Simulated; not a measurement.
# Two states of Gd2SO2

```
Gd O S
1.0
     3.71865    0.00000    0.00000
     1.71649    7.03830    0.00000
     0.00000    0.00000   11.01352
Gd O S
2 2 1
Cartesian
  2.2475 1.5469 1.3260
  2.3224 4.7679 0.5487
  2.2936 3.4893 2.4497
  3.9713 1.3674 2.5937
  3.9644 5.9734 2.5340
```

Single point with r2SCAN. Cutoff 500 eV, PAW datasets, 5×3×1 Γ-centred k mesh, fermi-dirac filling (width 0.0704 eV).

State A: Gd1 up, Gd2 down, O4 down (collinear spin). State B: Gd1 up, Gd2 up, O3 down, O4 down, S5 down (collinear spin).

Q: Compare the two self-consistent states.

A: State B is lower by 25.6 meV an atom at zero smearing.

```
state  free energy (meV/atom)  largest moment in a small sphere (μB)  net moment (μB/cell)  gap on mesh (eV)  pressure (GPa)  largest force (eV/Å)
    A                    25.2                                   6.94                  1.94              0.17            -3.4                  5.25
    B                     0.0                                   6.99                 13.98              0.19            -3.4                  5.37
```

Origin: a slab in vacuum, so it need not be a known compound. Caveats: the exchange-correlation potential is rough where the density is thin; semilocal functionals often miss the gap of such magnets; the k mesh is coarse if the cell is a metal; atoms or cell far from equilibrium; the gap is not wide against the smearing; stress is the mean over slab and vacuum; f shells without a U or exact exchange are poorly placed.

Of two timed runs behind this (inputs of 5 atoms), the shorter took 2.8 min of wall time and the longer 2.9 min, on one thread (processor not recorded). The program was a development build.
